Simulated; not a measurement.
CsCl-type ZrPt

Level of theory: DFT, PBEsol, scalar-relativistic, no spin polarisation; plane waves to 420 eV with PAW datasets, Γ-centred 10×10×10 mesh, 0.05 eV Gaussian smearing. The datasets are the program's generated set soft_2.

```
Zr Pt
1.0
     3.31434    0.00000    0.00000
     0.00000    3.31434    0.00000
     0.00000    0.00000    3.31434
Zr Pt
1 1
Cartesian
  0.0000 0.0000 0.0000
  1.6572 1.6572 1.6572
```

The start was a prototype's sites filled with these elements; the Crystallography Open Database holds the compound in this structure.

The cell is relaxed to zero pressure at this level.

```yaml
Space_group: Pm-3m (No. 221)
Volume: 18.20 Å³/atom
Formation_energy_from_the_elements_0_K_uncorrected: -0.92 eV/atom
Bulk_modulus_Birch–Murnaghan: 185 GPa
Pressure_derivative_B0′: 4.2
```

What does PBEsol give for the band gap?

zero (metallic).

**The experiment.** The Crystallography Open Database holds a cell as deposited of cubic ZrPt (space group Pm-3m), temperature not stated (1964): a = 3.310 Å, 18.13 Å³/atom.

**Comparison.** The computed cell (3.314 Å, 18.20 Å³/atom) differs from the database's by +0.4 % in volume, about +0.1 % in length. Agreement this close is partly luck: the calculation is for a static lattice, the crystal has zero-point motion and thermal expansion.

For elements this heavy, spin–orbit coupling would shift levels and gaps; it isn't included here.

Timing: 5 of the runs behind this (PBEsol single point; inputs of 2 atoms) took 1.3 to 3.4 s of wall time each (median 1.3 s), on 4 threads (processor not recorded). The program was a development build.
